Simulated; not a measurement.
The cell is an ordered 4-atom cell of Ga2SbAs on the zincblende lattice (P-4m2); cell and atoms were relaxed with r2SCAN. Space group P-4m2 (No. 115), tetragonal; conventional cell a = 4.178 Å, c = 5.897 Å, 25.74 Å³ an atom. Around As lie 4 Ga at 2.50 Å; around Ga lie 2 As at 2.50 Å and 2 Sb at 2.62 Å; around Sb lie 4 Ga at 2.62 Å.

```
As Ga Sb
1.0
     4.17832    0.00000    0.00000
     0.00000    4.17832    0.00000
     0.00000    0.00000    5.89680
As Ga Sb
1 2 1
Direct
  0.00000 0.00000 0.00000
  0.00000 0.50000 0.76708
  0.50000 0.00000 0.23292
  0.50000 0.50000 0.50000
```

3 runs of the program on this cell differ in the functional (and in the settings that go with it). Levels are in eV from each run's valence top; v1 is the last filled band, c1 the first empty one.

Run A, mean stress +0.4 GPa (compression positive):
```tsv
point	v5	v3	v1	c1	c2	c3
Γ	-3.00	-0.06	0.00	0.63	1.73	2.19
X	-5.96	-3.51	-0.90	2.49	3.45	5.44
M	-7.45	-2.88	-2.67	1.73	1.78	1.78
Z	-4.07	-2.35	-1.40	1.91	2.18	3.42
R	-7.00	-1.33	-0.79	0.79	1.73	4.70
A	-7.26	-3.76	-3.47	4.85	4.85	4.93
```

Run B, mean stress +2.3 GPa (compression positive):
```tsv
point	v5	v3	v1	c1	c2	c3
Γ	-2.75	-0.13	0.00	0.00	1.13	1.55
X	-5.55	-3.26	-0.84	1.76	2.70	4.65
M	-6.86	-2.66	-2.46	1.19	1.19	1.20
Z	-3.87	-2.16	-1.31	1.27	1.59	2.65
R	-6.44	-1.24	-0.73	0.14	1.01	3.94
A	-6.70	-3.47	-3.23	3.95	3.95	4.25
```

Run C, mean stress 0.0 GPa (compression positive):
```tsv
point	v5	v3	v1	c1	c2	c3
Γ	-2.88	-0.09	0.00	0.26	1.37	1.87
X	-5.68	-3.37	-0.87	2.04	3.04	5.02
M	-7.07	-2.77	-2.58	1.44	1.44	1.45
Z	-3.90	-2.26	-1.35	1.49	1.83	2.99
R	-6.64	-1.29	-0.75	0.42	1.36	4.24
A	-6.90	-3.59	-3.34	4.30	4.30	4.54
```

Task: Match the runs to PBE, r2SCAN, HSE06.

Result: A is HSE06, B is PBE, C is r2SCAN. In order of the gap: PBE 0, r2SCAN 0.26, HSE06 0.63 eV. The stress vanishes for r2SCAN, which relaxed the cell.

No spin polarisation. The prototype was imposed, so other structures may be more stable.

No spin-orbit coupling is included; it can move band edges with weight on the heavy atoms by tenths of an eV.

The program warns that its thresholds are loose for a hybrid's stress.

The meshes of the hybrids are coarse, so their gaps aren't converged to the digits shown.

Wall time of the runs with 4 atoms in the input: PBE band structure, 13 s; r2SCAN single point, 15 s; PBE relaxation, 32 s; r2SCAN relaxation, 56 s; HSE06 single point, 2.3 min. They ran on 2 threads (processor not recorded). This isn't a like-for-like benchmark. The program was a development build.
